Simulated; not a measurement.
An input:

```yaml
crystal:
  lattice:
    - [0.0, 3.0368487059, 3.0368487059]
    - [3.0368487059, 0.0, 3.0368487059]
    - [3.0368487059, 3.0368487059, 0.0]
  atoms:
    - { symbol: Al, position: [0.125, 0.125, 0.125] }
    - { symbol: Al, position: [0.875, 0.875, 0.875] }
hamiltonian:
  xc: pbesol
  pseudopotentials:
    kind: paw
    paw:
      Al: "pseudopotentials/Al.paw"
basis:
  ecutwfc: 420
  fft_grid_basis: typed
kpoints:
  mp_grid: { grid: [10, 10, 10], shift: [0, 0, 0] }
magnetization:
  spin_polarized: false
scf:
  occupations: { method: fermi_dirac, width: 0.1 }
  lower_state_search: "off"
output:
  stress: true
```

Terminal output

```
Warning: the record states the generating functional pbe (its physics header spells it `PBE`), which answers neither for hamiltonian.xc's functional nor for the pbesol family's — results may be inconsistent (PPs are generated against a specific XC)
Engine: dft, aarch64-unknown-linux-gnu
Pseudopotentials: kind: paw
Pseudopotential: Al, paw, valence charge 3, recommended cutoff 420 eV (normal) 
Functional definition: PBEsol
  exchange = pbesol_x
  correlation = pbesol_c
Crystal: 2 atoms, lattice volume = 56.014 Å³
Basis set: ecut = 420 eV, 1067 PW (Γ)
Bands: 7, of which v1, the nominal top of the filled ones, is band 3 counted from 1 (2 counted from 0)
Symmetry: 48 space group operations
Space group: Fd-3m (ITA 227), of the structure as read, at distance tolerance 3.8e-5 Å
k-points: 47 of 1000
Non-local potential: Al, projectors of the file, l = 0: 2, l = 1: 2, l = 2: 1
PAW form: soft (Blöchl's): semilocal exchange-correlation on the pseudo side does not see the compensation charge
PAW frozen core: Al, regenerated for the run's functional, and the local potential with it (the file was generated under x = pbe(κ = 0.804, μ = 0.2195149727645171), c = pbe(β = 0.06672455060314922))
PAW one-centre angular grid: Al, 110 points (default); XC on 64 Gauss nodes
Initial density: superposition of atomic densities (neutral atoms: chi_scale 0, normalization atom), corrected by the library's trained network
Initial wavefunctions: pseudopotential atomic-orbital guess
Functional: x = pbesol(κ = 0.804, μ = 0.12345679012345678), c = pbesol(β = 0.046)
SCF iter   1: F=—  HF=-1047.436141 eV  |F-HF|=—  |Δ(HF+E_count)|=         —  Δρ=1.34e-3  dr2=2.00e-3  ethr=1.77e-3  ⟨swp⟩=5.6  Hψ=3013  notcnv=0
SCF iter   2: F=—  HF=-1047.436485 eV  |F-HF|=—  |Δ(HF+E_count)|=   3.45e-4  Δρ=9.20e-4  dr2=9.66e-4  ethr=3.33e-5  ⟨swp⟩=1.1  Hψ=712  notcnv=0
SCF iter   3: F=—  HF=-1047.436863 eV  |F-HF|=—  |Δ(HF+E_count)|=   3.78e-4  Δρ=7.58e-5  dr2=6.02e-6  ethr=1.61e-5  ⟨swp⟩=2.0  Hψ=465  notcnv=0
SCF iter   4: F=—  HF=-1047.436864 eV  |F-HF|=—  |Δ(HF+E_count)|=   9.19e-7  Δρ=2.15e-5  dr2=4.77e-7  ethr=1.00e-7  ⟨swp⟩=2.4  Hψ=494  notcnv=0
iter 5 did not close the SCF: its close was put off for the readings that it lacked (scf_convergence_deferred on its scf_iter line)
SCF iter   5: F=-1047.436864 eV  HF=-1047.436864 eV  |F-HF|=3.54e-9  |Δ(HF+E_count)|=   1.50e-7  Δρ=5.33e-6  dr2=1.79e-8  ethr=7.95e-9  ⟨swp⟩=2.0  Hψ=446  notcnv=0
SCF iter   6: F=-1047.436864 eV  HF=-1047.436864 eV  |F-HF|=1.59e-12  |Δ(HF+E_count)|=   1.90e-9  Δρ=1.36e-7  dr2=1.55e-11  ethr=2.99e-10  ⟨swp⟩=1.9  Hψ=998  notcnv=0
SCF 1 converged in 6 iterations: F = -1047.436864 eV  dr2 = 1.55e-11
SCF converged after 6 iterations
Free energy (F): -1047.436864 eV
Harris-Foulkes:  -1047.436864 eV  (|F-HF|=1.59e-12)
Internal energy: -1047.386946 eV  (E = F + TS)
E sigma→0 (E₀):  -1047.411905 eV
Entropy (-TS):   -0.049918 eV (-24.959 meV/atom)
Fermi energy:    2.605864 eV
--- Per-component energies (eV) ---
  E_band       = -3.079804
  E_kinetic    = 39.329024
  E_local      = -15.310423  (includes V_loc(G=0)·N_el)
  E_nonlocal   = 22.271152
  E_hartree    = 5.473090
  E_xc         = -74.758452
  E_vxc        = -52.988078  (∫ρ·V_xc dr)
  E_paw        = -909.489436  (= ΣΔE_a)
  E_vpaw       = -7.327640  (= ΣTr[D̂ρ^β])
  E_aug_tail   = -0.000005  (compensation charges beyond the density's cutoff)
  E_ewald      = -114.940174
  E_core_change = 0.038278  (= ΣΔE_core)
  E_smearing   = -0.049918  (= −TS)
  E_closure    = 0.000000  (closes the sum)
  Σ components = -1047.436864   (vs F -1047.436864, Δ=0.00e0)
--- Stress (GPa, compression-positive) ---
       -1.434994      -0.000000       0.000000
       -0.000000      -1.434994      -0.000000
        0.000000      -0.000000      -1.434994
  P = ⅓ Tr σ = -1.4350 GPa (-14.350 kbar)
```

The PBEsol equation of state behind this (2 atoms in its input) took 0.69 s of wall time on 2 threads of Arm Neoverse V1. The host was shared, so the time is rough. The program was a development build.
